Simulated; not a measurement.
Method: DFT PBE, scalar-relativistic, plane waves, PAW. All cells share a 420 eV cutoff and Γ-centred k meshes spaced about 0.3 Å⁻¹ or finer (0.25 for metals, 2π included). No spin polarisation.

Temperature and zero-point effects are left out.

Two relaxed structures of Sn3C2:

1.

```xyz
10
Lattice="8.0776 0.0000 0.0000 0.0000 8.0776 0.0000 0.0000 0.0000 3.3792" Properties=species:S:1:pos:R:3 pbc="T T T"
Sn    2.4900    6.5288    1.6896
Sn    5.5875    1.5488    1.6896
Sn    1.5488    2.4900    1.6896
Sn    6.5288    5.5875    1.6896
Sn    0.0000    0.0000    0.0000
Sn    4.0388    4.0388    0.0000
C     0.4556    3.5832    0.0000
C     7.6220    4.4944    0.0000
C     3.5832    7.6220    0.0000
C     4.4944    0.4556    0.0000
```

2.

```xyz
15
Lattice="4.2552 0.0000 0.0000 -2.1276 3.6851 0.0000 0.0000 0.0000 23.6039" Properties=species:S:1:pos:R:3 pbc="T T T"
Sn    0.0000    0.0000    6.1259
Sn    2.1276    1.2284    4.3700
Sn    0.0000    2.4567    8.0099
Sn    0.0000    0.0000   11.8019
Sn    0.0000    2.4567   13.6288
Sn    2.1276    1.2284    9.9751
Sn    0.0000    0.0000   17.4780
Sn    0.0000    2.4567   19.2339
Sn    2.1276    1.2284   15.5940
C     2.8368    0.0000    0.0000
C     1.4184    2.4567    0.0000
C    -1.4184    2.4567    0.0000
C     0.7092    1.2284    0.0000
C    -0.7092    1.2284    0.0000
C     1.4184    0.0000    0.0000
```

**Question.** Which would you expect to be lower, and how large is the difference?

**Answer.** Cell 2 is lower, by 0.65 eV/atom. Cell 1 has space group P4/mbm (No. 127), 22.0 Å³/atom and no gap on its mesh; cell 2 has space group P-3m1 (No. 164), 24.7 Å³/atom and no gap. Counting C atoms around Sn (those within 1.25 times the shortest such distance or 1.15 times the sum of covalent radii, 1.27 where that leaves under three; a plus sign parts nearer from farther groups; the shortest distance is added where it exceeds 1.18 times the sum of covalent radii; a slash parts the counts of unlike sites), cell 1 has Sn 2/4 from 3.6 Å and cell 2 has Sn 0/6+6 from 4.6 Å/24 from 6.3 Å. Cell 1 holds C–C pairs (shortest 1.29 Å); cell 2 holds C–C nets (shortest 1.42 Å). Even the lower one lies +0.12 eV/atom against the reference forms of the elements (uncorrected), so neither is stable at this level. In cell 1, Sn on a site of symmetry m2m is surrounded by 2 C at 2.29 Å, 2 C at 3.30 Å and 6 Sn at 3.38 Å; Sn on a site of symmetry 4/m is surrounded by 10 Sn at 3.38 Å and 4 C at 3.61 Å; C is surrounded by 1 C at 1.29 Å, 2 Sn at 2.29 Å, 2 Sn at 3.30 Å, 2 C at 3.38 Å, 2 Sn at 3.61 Å and 2 C at 3.62 Å. In cell 2, Sn on a site of symmetry 3m is surrounded by 6 Sn at 3.02–3.10 Å; around Sn on a second site of symmetry 3m lie 3 Sn at 3.02 Å; C is surrounded by 3 C at 1.42 Å; 3 more sites not described. Both come from trial cells of a structure search.

No dispersion correction is applied, so the spacing and binding between layers, chains or molecules are poorly described (P-3m1), and this can change margins and order among such cells. With atoms moved at random, cell 2 came back. Cell 1 had no clear such test and can be a saddle point.

Of two of the runs behind this (PBE cell relaxation; inputs of 10 to 15 atoms), the shorter needed 1.8 min of wall time and the longer 11 min, on one thread of Arm Neoverse V2. Launch command: `dft run input.yaml --threads 1 --pin off --max-ram 2560MiB --backend cpu --events-out ev --progress --plain --runs-dir out`. The hosts were shared with other jobs. The program was a development build.
